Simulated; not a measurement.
A generator proposed this cell of LaAl6B.

```yaml
crystal:
  lattice:
    - [3.78010, 2.18244, 2.62939]
    - [-3.78010, 2.18244, 2.62939]
    - [0.00000, -4.36488, 2.62939]
  atoms:
    - { symbol: La, position: [0.00000, 0.00000, 0.00000] }
    - { symbol: Al, position: [0.71600, 0.78900, 0.10300] }
    - { symbol: Al, position: [0.10300, 0.71600, 0.78900] }
    - { symbol: Al, position: [0.78900, 0.10300, 0.71600] }
    - { symbol: Al, position: [0.28400, 0.21100, 0.89700] }
    - { symbol: Al, position: [0.89700, 0.28400, 0.21100] }
    - { symbol: Al, position: [0.21100, 0.89700, 0.28400] }
    - { symbol: B, position: [0.50000, 0.50000, 0.50000] }
```

These are results of an electronic-structure code, DFT PBE, scalar-relativistic, plane waves, PAW, not measurements. Plane waves to 420 eV, a k mesh through Γ of 3×3×3 on the computed 8-atom cell and Gaussian smearing (0.10 eV); no spin polarisation.

The zero of energy is the elements' standard structures at the same level; no fitted shifts are applied.

Q: Estimate its pressure, forces and energy as it stands.

A: The pressure is 107.9 GPa (the mean over three directions, positive in compression), the largest force is 25.61 eV/Å, and the energy is +6.13 eV/atom against the elements. The shortest distance is 1.87 Å, so close that the PAW spheres overlap strongly and these values are rough.

Q: Is it a good guess?

A: A poor one: relaxing gains about 6.2 eV/atom (the start's value is from the coarse mesh, so the gain is rough) in 27 ionic steps and ends at −0.05 eV/atom on the finer mesh. The symmetry stays R-3 (No. 148). The volume per atom grows by 12.9 %, from 16.3 to 18.4 Å³. The shortest distance goes from 1.87 Å (La–Al) to 2.27 Å (Al–B). The ratio c/a of the conventional cell changes by a factor of 0.74. Conventional cell: a = 8.719 Å, c = 6.699 Å. Around La lie 12 Al at 3.28–3.30 Å and 2 B at 3.35 Å; Al has 1 B at 2.27 Å, 5 Al at 2.64–2.83 Å and 2 La at 3.28–3.30 Å; B is surrounded by 6 Al at 2.27 Å and 2 La at 3.35 Å.

The last run used a 6×6×6 mesh for its 8-atom cell and Gaussian smearing of 0.10 eV. The relaxation can't lower the symmetry of the start, and the grade says only how near the guess is to its own end. A structure relaxed within its symmetry needn't be a true minimum.

Wall times with 8 atoms in the input, where recorded: PBE single point, 5.2 s; PBE cell relaxation (2 runs), 41 to 56 s each. They ran on one thread of Arm Neoverse V2. Launch command: `dft run input.yaml --threads 1 --pin off --max-ram 2560MiB --backend cpu --events-out ev --progress --plain --runs-dir out`. Each time covers all that its run computed. The hosts were shared with other jobs. The program was a development build.
